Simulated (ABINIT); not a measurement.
Here is an ABINIT 10.8.3 (patched build) calculation.

run.abi

```
# Pseudopotentials
pp_dirpath "./"
pseudos "Ti.GGA_PBE-JTH.xml, As.GGA_PBE-JTH.xml"

# Structure
acell 3*1.0
rprim
     0.0000000000     5.4453781089     5.4453781089
     5.4453781089     0.0000000000     5.4453781089
     5.4453781089     5.4453781089     0.0000000000
ntypat 2
znucl 22 33
natom 2
typat 1 2
xcart
     0.0000000000     0.0000000000     0.0000000000
     4.3223550000     4.3223550000     4.3223550000 Angstrom

# Plane-wave basis
ecut 15.0
pawecutdg 30.0
pawxcdev 0

# k points
kptopt 1
ngkpt 6 6 6
nshiftk 1
shiftk 0.0 0.0 0.0

# Exchange and correlation
ixc 11
vdw_xc 7

# Bands and occupations
nband 18
occopt 3
tsmear 0.05 eV

# SCF cycle
nstep 100
tolvrs 1.0e-9

# Output
iomode 3
prtwf 0
prtden 0
prteig 0
prtebands 0
enunit 2
```

Potentials or basis: JTH PAW PBE v2.0.

Command:

```sh
$ abinit run.abi > log 2>&1
```

Problem. Predict the pressure.

Solution. -2.8 GPa.

Problem. Estimate the band gap on the k mesh.

Solution. None (metal or under the smearing width).

Caveat: pairwise dispersion overbinds metals, which lowers pressure and volume.

Run time: the PBE+D3(BJ) single point behind this (2 atoms in its input) took 15 s on one thread of Arm Neoverse V1. The host was shared with other jobs, which can slow a run.
